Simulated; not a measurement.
The calculation used an electronic-structure code, DFT PBE, scalar-relativistic, plane waves, PAW. All cells share a 420 eV cutoff and Γ-centred k meshes spaced at most about 0.3 Å⁻¹ (2π included). No spin polarisation.

All energies are static (0 K, no zero-point motion).

Two forms of HfSn3S8 were relaxed alike.

A.

```cif
data_structure
_symmetry_space_group_name_H-M 'P-3m1'
_symmetry_Int_Tables_number 164
_cell_length_a 7.3978
_cell_length_b 7.3978
_cell_length_c 6.8167
_cell_angle_alpha 90.000
_cell_angle_beta 90.000
_cell_angle_gamma 120.000
_cell_volume 323.08
loop_
_atom_site_label
_atom_site_type_symbol
_atom_site_symmetry_multiplicity
_atom_site_Wyckoff_symbol
_atom_site_fract_x
_atom_site_fract_y
_atom_site_fract_z
_atom_site_occupancy
Hf1 Hf 1 a 0.00000 0.00000 0.00000 1
Sn1 Sn 3 e 0.50000 0.50000 0.00000 1
S1 S 6 i 0.66932 0.83466 0.21656 1
S2 S 2 d 0.66667 0.33333 0.21488 1
```

B.

```cif
data_structure
_symmetry_space_group_name_H-M 'R-3m:H'
_symmetry_Int_Tables_number 166
_cell_length_a 7.4701
_cell_length_b 7.4701
_cell_length_c 18.1438
_cell_angle_alpha 90.000
_cell_angle_beta 90.000
_cell_angle_gamma 120.000
_cell_volume 876.83
loop_
_atom_site_label
_atom_site_type_symbol
_atom_site_symmetry_multiplicity
_atom_site_Wyckoff_symbol
_atom_site_fract_x
_atom_site_fract_y
_atom_site_fract_z
_atom_site_occupancy
Hf1 Hf 3 b 0.33333 0.66667 0.16667 1
Sn1 Sn 9 e 0.50000 0.50000 0.00000 1
S1 S 6 c 0.33333 0.66667 0.41314 1
S2 S 18 h 0.49499 0.50501 0.25008 1
```

Problem. Which is lower in energy, and by how much?

Solution. A is lower, by 10 meV/atom. A has Hf and Sn ordered on cadmium iodide sites, space group P-3m1 (No. 164), 26.9 Å³/atom and a gap of 0.88 eV on its mesh; B has space group R-3m (No. 166), 24.4 Å³/atom and a gap of 0.72 eV. Counting S atoms around Hf and Sn (those within 1.25 times the shortest such distance or 1.15 times the sum of covalent radii), A and B both have Hf 6, Sn 6. Both come from invented guesses. Shaken at random and relaxed again, A came back. The lowest form computed isn't among them: it has Hf and Sn ordered on cadmium iodide sites, space group P-3m1 (No. 164), 26.8 Å³/atom and lies 47 meV/atom below the best shown.

Weakly bound directions are ill-defined at this level, which has no dispersion term (P-3m1), and this can change margins and order among such cells. These runs have no spin–orbit coupling, which can matter for Hf. Kohn–Sham gaps at this level usually fall short of measured ones. Cells without such a test can be saddle points. Some candidate types were left out of the draw beforehand, so a known form may be missing.
